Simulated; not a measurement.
**Structure optimisation: potassium, omega (AlB2-type)**

Method: DFT, LDA (PW92), plane waves (420 eV) with PAW, scalar-relativistic. The PAW files were generated under PBE, with cores re-solved for the functional.

k-point mesh 5×5×7, Fermi-Dirac smearing 0.1 eV, no spin polarisation. Cell and atoms relax.

Starting structure:

```
K
1.0
     7.38674    0.00000    0.00000
    -3.69337    6.39711    0.00000
     0.00000    0.00000    4.52807
K
3
Direct
  0.00000 0.00000 0.00000
  0.33333 0.66667 0.50000
  0.66667 0.33333 0.50000
```

Q: What cell does the relaxation end in?

A: P6/mmm with a = 7.221 Å, c = 4.301 Å (c/a = 0.596); 64.74 Å³ per atom against 71.32 at the start (-9.2 %).

Q: How much energy does the relaxation gain?

A: 8.8 meV per atom.

Path of the relaxation (the plane waves are chosen anew near the end, which can shift the energy a little):

```
step  E − E(final) (meV/atom)  V (Å³/atom)  P (GPa)  max force (eV/Å)
   0                     8.82       71.323    -0.35             0.000
   1                     6.81       70.455    -0.31             0.000
   2                     0.02       64.120     0.04             0.000
   3                    -0.05       64.740    -0.01             0.000
   4                     0.00       64.740    -0.01             0.000
```

The run behind this (3 atoms in its input) took 8.8 s on 2 threads of Arm Neoverse V2. Launch command: `dft run input.yaml --threads 2 --pin off --max-ram 5120MiB --backend cpu --events-out ev --progress --plain --runs-dir out`. The host was shared with other jobs. The program was a development build.
